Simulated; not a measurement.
## Relaxing KAs₃

All numbers below come from DFT PBE, scalar-relativistic, plane waves, PAW. Cutoff 420 eV, Γ-centred k mesh, Gaussian smearing, no spin polarisation in the final step.

The start puts KAs₃ on the A15 structure type (Pm-3n, No. 223), with K in place of Si, As in place of Cr, at a guessed volume.

```yaml
crystal:
  lattice:
    - [5.89917, 0.00000, 0.00000]
    - [0.00000, 5.89917, 0.00000]
    - [0.00000, 0.00000, 5.89917]
  atoms:
    - { symbol: K, position: [0.00000, 0.00000, 0.00000] }
    - { symbol: K, position: [0.50000, 0.50000, 0.50000] }
    - { symbol: As, position: [0.00000, 0.50000, 0.25000] }
    - { symbol: As, position: [0.00000, 0.50000, 0.75000] }
    - { symbol: As, position: [0.25000, 0.00000, 0.50000] }
    - { symbol: As, position: [0.75000, 0.00000, 0.50000] }
    - { symbol: As, position: [0.50000, 0.75000, 0.00000] }
    - { symbol: As, position: [0.50000, 0.25000, 0.00000] }
```

Steps on the 6×6×6 mesh (8 atoms). 3 of 4 steps are shown, and the free energy counts from the last. Trial steps that were taken back and renewals of the plane-wave basis can be among the rows.

```json
{"step": "1", "ΔF (meV/atom)": "30.9", "V (Å³/atom)": "25.66", "P (GPa)": "-3.59"}
{"step": "2", "ΔF (meV/atom)": "-0.2", "V (Å³/atom)": "23.22", "P (GPa)": "-0.15"}
{"step": "4", "ΔF (meV/atom)": "0.0", "V (Å³/atom)": "23.13", "P (GPa)": "0.02"}
```

A final relaxation ran on a 8×8×8 mesh. The relaxed crystal, Pm-3n (No. 223):

```cif
data_structure
_symmetry_space_group_name_H-M 'Pm-3n'
_symmetry_Int_Tables_number 223
_cell_length_a 5.6983
_cell_length_b 5.6983
_cell_length_c 5.6983
_cell_angle_alpha 90.000
_cell_angle_beta 90.000
_cell_angle_gamma 90.000
_cell_volume 185.02
loop_
_atom_site_label
_atom_site_type_symbol
_atom_site_symmetry_multiplicity
_atom_site_Wyckoff_symbol
_atom_site_fract_x
_atom_site_fract_y
_atom_site_fract_z
_atom_site_occupancy
K1 K 2 a 0.00000 0.00000 0.00000 1
As1 As 6 c 0.00000 0.50000 0.25000 1
```

```json
{
 "Volume per atom": "23.13 Å³",
 "Density": "4.74 g/cm³",
 "Energy over the elements": "0.43 eV/atom",
 "Gap on the 8×8×8 mesh": "0 eV (a metal)"
}
```

Energies over the elements count from the elements' standard structures at the same level, with no empirical corrections.

The final run used a 8×8×8 mesh on its 8-atom cell and 0.10 eV smearing. For metals, differences of a few meV/atom aren't resolved.

A structure relaxed within its symmetry needn't be a true minimum.

Cost: 3 runs of about 2.5 core-minutes in all, on Arm Neoverse V1 (shared hosts).